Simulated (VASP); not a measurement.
Runs of VASP 6.6.1 on Fe. Symmetry: Pm-3m, No. 221, cubic system. The conventional cell has a = 2.402 Å, b = 2.402 Å, c = 2.402 Å, α = 90.00°, β = 90.00°, γ = 90.00°. Fe (site symmetry m-3m) is surrounded by 6 Fe at 2.40 Å. The cell was built by a generator and needn't be a form met in nature.

```tsv
task	cell	k mesh	cutoff (eV)	gap on the mesh (eV)	pressure (GPa)	moment (μB)	relaxed volume (Å³/atom)
single point	Pm-3m, 13.85 Å³/atom	8 × 8 × 8	520	none	-0.3	2.75	-
single point	Fm-3m, 12.23 Å³/atom	9 × 9 × 9	520	none	-0.3	2.86	-
relaxation of cell and atoms	relaxed	8 × 8 × 8	600	none	0.3	2.75	13.78
relaxation of cell and atoms	relaxed	9 × 9 × 9	600	none	0.0	2.86	(a)
single point	Pm-3m, 12.29 Å³/atom	8 × 8 × 8	520	none	12.8	2.41	-
```

Alike in all rows: level r2SCAN; potentials or basis VASP PAW PBE potentials, release 64 (Fe); spin collinear, typed start; smearing gaussian 0.1 eV.

Question: Estimate the missing entries.

Answer: (a) 12.20.

Caveats: the PAW data sets were made with another functional, which shifts forces and pressure a little.

A gap of «none» marks a metal or a gap under the smearing width.

Wall time of the runs: r2SCAN single point (3 runs), 23 to 49 s each; r2SCAN cell relaxation (2 runs), 48 s to 5.6 min each. They ran on one MPI rank of Intel Xeon 6975P-C (Granite Rapids). Launch command: `mpirun -np 1 vasp_std > vasp.out`. This isn't a like-for-like benchmark. The hosts were shared with other jobs.
